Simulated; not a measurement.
**W started on a Si site in rutile SiO2, 72 atoms, charge 0**

All numbers come from an electronic-structure code (PAW, plane waves, no spin–orbit coupling) at the single k point (¼, ¼, ¼) without its symmetry partners. The atoms were relaxed with PBEsol in a fixed cell; other functionals are single points on those atoms unless said otherwise. The valence top and gap of the host come from its small cell on a dense mesh, with the band extrema sought between the mesh points, lined up by the mean potential, PBEsol gap 5.35 eV, HSE06 gap 7.50 eV.

Relaxed structure:

```yaml
crystal:
  lattice:
    - [8.38869, 0.00000, 0.00000]
    - [0.00000, 8.38869, 0.00000]
    - [0.00000, 0.00000, 8.03564]
  atoms:
    - { symbol: Si, position: [0.99999, 0.00008, 0.99838] }
    - { symbol: Si, position: [0.99998, 0.00007, 0.33276] }
    - { symbol: Si, position: [0.99999, 0.00007, 0.66715] }
    - { symbol: Si, position: [0.99998, 0.50007, 0.99851] }
    - { symbol: Si, position: [0.99997, 0.50008, 0.33275] }
    - { symbol: Si, position: [0.99997, 0.50008, 0.66699] }
    - { symbol: Si, position: [0.49997, 0.00006, 0.99852] }
    - { symbol: Si, position: [0.49998, 0.00008, 0.33275] }
    - { symbol: Si, position: [0.49998, 0.00006, 0.66699] }
    - { symbol: Si, position: [0.49998, 0.50006, 0.99417] }
    - { symbol: Si, position: [0.49996, 0.50007, 0.67135] }
    - { symbol: Si, position: [0.24521, 0.24530, 0.16326] }
    - { symbol: Si, position: [0.24521, 0.24531, 0.50222] }
    - { symbol: Si, position: [0.25059, 0.25069, 0.83274] }
    - { symbol: Si, position: [0.24776, 0.75228, 0.16371] }
    - { symbol: Si, position: [0.24773, 0.75228, 0.50178] }
    - { symbol: Si, position: [0.24867, 0.75136, 0.83275] }
    - { symbol: Si, position: [0.75220, 0.24785, 0.16372] }
    - { symbol: Si, position: [0.75220, 0.24784, 0.50180] }
    - { symbol: Si, position: [0.75129, 0.24875, 0.83276] }
    - { symbol: Si, position: [0.75475, 0.75484, 0.16326] }
    - { symbol: Si, position: [0.75475, 0.75486, 0.50223] }
    - { symbol: Si, position: [0.74935, 0.74946, 0.83275] }
    - { symbol: W, position: [0.49999, 0.50007, 0.33276] }
    - { symbol: O, position: [0.15152, 0.15161, 0.99800] }
    - { symbol: O, position: [0.14949, 0.14958, 0.33274] }
    - { symbol: O, position: [0.15152, 0.15161, 0.66748] }
    - { symbol: O, position: [0.14829, 0.65595, 0.99733] }
    - { symbol: O, position: [0.15456, 0.65235, 0.33273] }
    - { symbol: O, position: [0.14824, 0.65597, 0.66816] }
    - { symbol: O, position: [0.65585, 0.14837, 0.99733] }
    - { symbol: O, position: [0.65225, 0.15466, 0.33274] }
    - { symbol: O, position: [0.65588, 0.14835, 0.66817] }
    - { symbol: O, position: [0.65493, 0.65503, 0.99975] }
    - { symbol: O, position: [0.66167, 0.66179, 0.33274] }
    - { symbol: O, position: [0.65492, 0.65503, 0.66575] }
    - { symbol: O, position: [0.34503, 0.34512, 0.99974] }
    - { symbol: O, position: [0.33829, 0.33836, 0.33274] }
    - { symbol: O, position: [0.34501, 0.34511, 0.66575] }
    - { symbol: O, position: [0.34409, 0.85177, 0.99735] }
    - { symbol: O, position: [0.34771, 0.84548, 0.33277] }
    - { symbol: O, position: [0.34410, 0.85175, 0.66815] }
    - { symbol: O, position: [0.85168, 0.34417, 0.99736] }
    - { symbol: O, position: [0.84538, 0.34781, 0.33277] }
    - { symbol: O, position: [0.85166, 0.34419, 0.66816] }
    - { symbol: O, position: [0.84844, 0.84853, 0.99801] }
    - { symbol: O, position: [0.85046, 0.85056, 0.33276] }
    - { symbol: O, position: [0.84845, 0.84854, 0.66750] }
    - { symbol: O, position: [0.09682, 0.40257, 0.16612] }
    - { symbol: O, position: [0.09682, 0.40257, 0.49939] }
    - { symbol: O, position: [0.09877, 0.40414, 0.83276] }
    - { symbol: O, position: [0.09666, 0.90338, 0.16569] }
    - { symbol: O, position: [0.09665, 0.90338, 0.49982] }
    - { symbol: O, position: [0.09627, 0.90379, 0.83276] }
    - { symbol: O, position: [0.60369, 0.39641, 0.14425] }
    - { symbol: O, position: [0.60362, 0.39633, 0.52128] }
    - { symbol: O, position: [0.59739, 0.40265, 0.83276] }
    - { symbol: O, position: [0.59749, 0.90324, 0.16611] }
    - { symbol: O, position: [0.59749, 0.90324, 0.49940] }
    - { symbol: O, position: [0.59590, 0.90126, 0.83274] }
    - { symbol: O, position: [0.40247, 0.09690, 0.16611] }
    - { symbol: O, position: [0.40248, 0.09691, 0.49940] }
    - { symbol: O, position: [0.40404, 0.09885, 0.83276] }
    - { symbol: O, position: [0.39634, 0.60378, 0.14425] }
    - { symbol: O, position: [0.39622, 0.60370, 0.52126] }
    - { symbol: O, position: [0.40255, 0.59748, 0.83276] }
    - { symbol: O, position: [0.90329, 0.09674, 0.16569] }
    - { symbol: O, position: [0.90330, 0.09675, 0.49983] }
    - { symbol: O, position: [0.90371, 0.09636, 0.83276] }
    - { symbol: O, position: [0.90314, 0.59759, 0.16610] }
    - { symbol: O, position: [0.90314, 0.59758, 0.49939] }
    - { symbol: O, position: [0.90118, 0.59600, 0.83274] }
```

Chemical potentials μ are those of reference phases of the elements at zero temperature by the same functional (the usual solids, diamond for C, grey Sn, and the molecules H2, N2, O2, F2, Cl2, Br2 and S8).

```csv
functional,E(defect) − E(host) − Σ nμ + q·E_VBM (eV),monopole (eV),alignment (eV),formation energy at E_F = VBM (eV),moment (μB),"wall time, shared host"
PBEsol,5.76,0.00,0.00,5.76,0 (no spin),26 s on 7 threads of Neoverse-V2 (relaxation)
```

Estimate the formation energy and moment that HSE06 gives on these atoms.

5.61 eV at E_F = VBM, moment 0 (no spin).

HSE06 one-electron levels near the gap (the ten most localised at most), from the host's valence top:

| level (eV) | spin | filling | atoms sharing it | element of the atom with most weight |
| --- | --- | --- | --- | --- |
| -0.15 | both | 2.00 | 46.6 | spread |
| 3.36 | both | 2.00 | 2.3 | W |
| 5.17 | both | 0.00 | 2.8 | W |
| 5.68 | both | 0.00 | 2.4 | W |

The runs had no spin polarisation though PBEsol leaves holes or close levels at the Fermi level; a state of higher spin may be lower.

All elements are taken at their own reference at once; growth conditions shift these energies, within the limits that competing phases set.

One k point and a cell of this size can leave errors of several tenths of an eV in such numbers.
